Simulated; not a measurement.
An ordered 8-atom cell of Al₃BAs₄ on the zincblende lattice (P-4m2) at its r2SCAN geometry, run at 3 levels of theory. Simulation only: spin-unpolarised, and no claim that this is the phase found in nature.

The r2SCAN input:
```yaml
crystal:
  lattice:
    - [3.8346255056, 0.0, 0.0]
    - [0.0, 3.8346255056, 0.0]
    - [0.0, 0.0, 11.1549555408]
  atoms:
    - { symbol: B, position: [0.0, 0.0, 0.0] }
    - { symbol: As, position: [0.0, 0.5, 0.1015209386] }
    - { symbol: Al, position: [0.5, 0.5, 0.2355097669] }
    - { symbol: As, position: [0.5, 0.0, 0.3676282951] }
    - { symbol: Al, position: [0.0, 0.0, 0.5] }
    - { symbol: As, position: [0.0, 0.5, 0.6323717049] }
    - { symbol: Al, position: [0.5, 0.5, 0.7644902331] }
    - { symbol: As, position: [0.5, 0.0, 0.8984790614] }
kpoints:
  mp_grid: { grid: [6, 6, 2] }
  band_path:
    path:
      - [0.0, 0.0, 0.0]
      - [0.0, 0.5, 0.0]
      - [0.5, 0.5, 0.0]
      - [0.0, 0.0, 0.5]
      - [0.0, 0.5, 0.5]
      - [0.5, 0.5, 0.5]
      - [0.0, 0.0, -0.036458]
    npoints: 1
hamiltonian:
  xc: r2scan
scf:
  occupations: { method: fixed }
  n_extra_bands: 6
output:
  forces: true
  stress: true
  eigenvalues: true
```

Main results, then, where recorded, the levels near the gap in eV from the Fermi energy (columns number the bands from 0), one row a point of the path (Γ, X, M, Z, R, A, Γ–Z (0.07)):
```
Crystal: 8 atoms, lattice volume = 164.026 Å³
Symmetry: 8 space group operations
Space group: P-4m2 (ITA 115)
```
```
Basis set: ecut = 500 eV, 4129 PW (Γ)
k-points: 20 of 72
SCF 1 converged in 8 iterations: F = -21238.793638 eV  dr2 = 1.33e-8
Free energy (F): -21238.793638 eV
Fermi energy:    7.175499 eV
--- Forces (eV/Å), atoms counted from 1 ---
  atom   1  B       0.00000      0.00000      0.00000
  atom   2  As      0.00000      0.00000      0.00039
  atom   3  Al      0.00000      0.00000    -0.00006
  atom   4  As      0.00000      0.00000    -0.00020
  atom   5  Al      0.00000      0.00000      0.00000
  atom   6  As      0.00000      0.00000      0.00020
  atom   7  Al      0.00000      0.00000      0.00006
  atom   8  As      0.00000      0.00000    -0.00039
--- Stress (GPa, compression-positive) ---
       -0.004061       0.000000       0.000000
        0.000000      -0.004061       0.000000
        0.000000       0.000000      -0.001706
  P = ⅓ Tr σ = -0.0033 GPa (-0.033 kbar)
```
```tsv
band_31	band_32	band_33	band_34	band_35	band_36	band_37	band_38
-1.310	-1.310	-0.231	0.000	0.000	1.206	1.208	2.297
-1.345	-1.284	-0.888	-0.864	-0.797	1.278	2.659	3.326
-3.592	-3.011	-2.897	-2.897	-2.631	1.449	1.449	2.067
-1.379	-0.875	-0.875	-0.333	-0.333	1.268	1.353	2.316
-2.273	-2.080	-0.866	-0.865	-0.820	1.688	3.401	3.608
-3.430	-3.375	-3.123	-3.123	-3.077	2.207	2.207	2.990
-1.305	-1.305	-0.243	-0.003	-0.003	1.202	1.216	2.295
```

With r2SCAN the valence top lies at Γ and the conduction bottom at Γ–Z (0.07 of the way from Γ), 1.20 eV higher; the smallest vertical gap, at Γ–Z (0.07 of the way from Γ), is 1.21 eV. Least and direct gap differ so little that the kind isn't settled.

HSE06. Against the first input these blocks differ (the band path and keys that only write files left aside):
```yaml
kpoints:
  mp_grid: { grid: [4, 4, 2] }
hamiltonian:
  xc: hse06
```

```
Basis set: ecut = 420 eV, 3205 PW (Γ)
k-points: 12 of 32
SCF 1 stopped early in 5 iterations: F = -21194.519753 eV  dr2 = 1.33e-5
Exchange kernel: α = 0.2500, screened, ω = 0.2079 Å⁻¹, Wigner–Seitz truncation, v(0) = 1035.7410 eV·Å³, q-mesh 4×4×2
SCF 2 stopped early in 8 iterations: F = -21200.997044 eV  dr2 = 5.72e-6
hybrid outer 1: dexx = +2.190e-2 eV, tail = 1.70e-4 eV
SCF 3 converged in 6 iterations: F = -21200.997943 eV  dr2 = 1.37e-9
hybrid outer 2: dexx = +1.837e-6 eV, tail = 5.34e-8 eV, Δε = 2.61e-3 eV, ΔF = 3.50e-3 eV/Å
Free energy (F): -21200.997943 eV
Fermi energy:    6.935904 eV
--- Forces (eV/Å), atoms counted from 1 ---
  atom   1  B       0.00000      0.00000      0.00000
  atom   2  As      0.00000      0.00000    -0.12772
  atom   3  Al      0.00000      0.00000    -0.00512
  atom   4  As      0.00000      0.00000      0.00384
  atom   5  Al      0.00000      0.00000      0.00000
  atom   6  As      0.00000      0.00000    -0.00384
  atom   7  Al      0.00000      0.00000      0.00512
  atom   8  As      0.00000      0.00000      0.12772
--- Stress (GPa, compression-positive) ---
        0.250032       0.000000       0.000000
        0.000000       0.250032       0.000000
        0.000000       0.000000      -0.461535
  P = ⅓ Tr σ = 0.0128 GPa (0.128 kbar)
```
```tsv
band_31	band_32	band_33	band_34	band_35	band_36	band_37	band_38
-1.374	-1.374	-0.201	0.000	0.000	1.597	1.664	2.647
-1.384	-1.315	-0.936	-0.898	-0.849	1.733	2.967	3.756
-3.763	-3.141	-3.015	-3.015	-2.765	1.749	1.749	2.426
-1.423	-0.905	-0.905	-0.347	-0.347	1.679	1.781	2.660
-2.374	-2.158	-0.910	-0.899	-0.876	2.209	3.744	3.957
-3.595	-3.533	-3.248	-3.248	-3.240	2.529	2.529	3.353
-1.367	-1.367	-0.213	-0.003	-0.003	1.597	1.669	2.645
```

HSE06 gives an indirect gap of 1.597 eV, from Γ to Γ–Z (0.07 of the way from Γ); the least direct gap is 1.597 eV at Γ. Least and direct gap differ so little that the kind isn't settled. The mean stress, 0.0 GPa, is small, and the program warns that its thresholds are loose for a hybrid's stress.

Task: In the first input these blocks are replaced (the band path and keys that only write files left aside):
```yaml
kpoints:
  mp_grid: { grid: [4, 4, 2] }
hamiltonian:
  xc: pbe0
```
What comes out?

Result:
```
Basis set: ecut = 420 eV, 3205 PW (Γ)
k-points: 12 of 32
SCF 1 stopped early in 5 iterations: F = -21194.520951 eV  dr2 = 1.36e-5
SCF 2 stopped early in 9 iterations: F = -21201.402453 eV  dr2 = 5.64e-6
hybrid outer 1: dexx = +3.198e-2 eV, tail = 2.07e-4 eV
SCF 3 converged in 6 iterations: F = -21201.403504 eV  dr2 = 8.54e-10
hybrid outer 2: dexx = +6.627e-6 eV, tail = 1.28e-7 eV, Δε = 2.83e-3 eV, ΔF = 3.95e-3 eV/Å
SCF 4 converged in 2 iterations: F = -21201.403504 eV  dr2 = 2.17e-10
hybrid outer 3: dexx = +7.580e-10 eV, tail = 5.91e-10 eV, Δε = 2.97e-5 eV, ΔF = 7.76e-5 eV/Å
Free energy (F): -21201.403504 eV
Fermi energy:    6.590969 eV
--- Forces (eV/Å), atoms counted from 1 ---
  atom   1  B       0.00000      0.00000      0.00000
  atom   2  As      0.00000      0.00000    -0.12125
  atom   3  Al      0.00000      0.00000    -0.00638
  atom   4  As      0.00000      0.00000      0.00377
  atom   5  Al      0.00000      0.00000      0.00000
  atom   6  As      0.00000      0.00000    -0.00377
  atom   7  Al      0.00000      0.00000      0.00638
  atom   8  As      0.00000      0.00000      0.12125
--- Stress (GPa, compression-positive) ---
        0.122100       0.000000       0.000000
        0.000000       0.122100       0.000000
        0.000000       0.000000      -0.553158
  P = ⅓ Tr σ = -0.1030 GPa (-1.030 kbar)
```
```tsv
band_31	band_32	band_33	band_34	band_35	band_36	band_37	band_38
-1.402	-1.402	-0.181	0.000	0.000	2.278	2.346	3.328
-1.390	-1.320	-0.956	-0.916	-0.866	2.406	3.639	4.453
-3.820	-3.175	-3.046	-3.046	-2.796	2.417	2.417	3.105
-1.429	-0.920	-0.920	-0.356	-0.356	2.361	2.466	3.345
-2.404	-2.186	-0.929	-0.917	-0.894	2.900	4.431	4.646
-3.643	-3.581	-3.287	-3.287	-3.285	3.211	3.211	4.042
-1.395	-1.395	-0.193	-0.003	-0.003	2.277	2.351	3.326
```
With PBE0 the valence top lies at Γ and the conduction bottom at Γ–Z (0.07 of the way from Γ), 2.277 eV higher; the smallest vertical gap, at Γ, is 2.278 eV. Least and direct gap differ so little that the kind isn't settled. The mean stress is close to zero (-0.1 GPa). (The program warns that its thresholds are loose for a hybrid's stress.)

Small level splittings and stresses of the hybrids carry the error of their coarser meshes.

Totals of different functionals can't be compared.

The runs are scalar-relativistic, without spin-orbit coupling.

Wall time of the runs with 8 atoms in the input: r2SCAN single point, 11 s; PBE band structure, 12 s; PBE relaxation, 31 s; r2SCAN relaxation, 31 s; HSE06 single point, 91 s; PBE0 single point, 95 s. They ran on 4 threads of Arm Neoverse V2. Launch command: `dft run input.yaml --threads 4 --pin off --max-ram 6451MiB --backend cpu --events-out ev --progress --plain --runs-dir out`. This isn't a like-for-like benchmark. The hosts were shared, so the times are rough. The program was a development build.
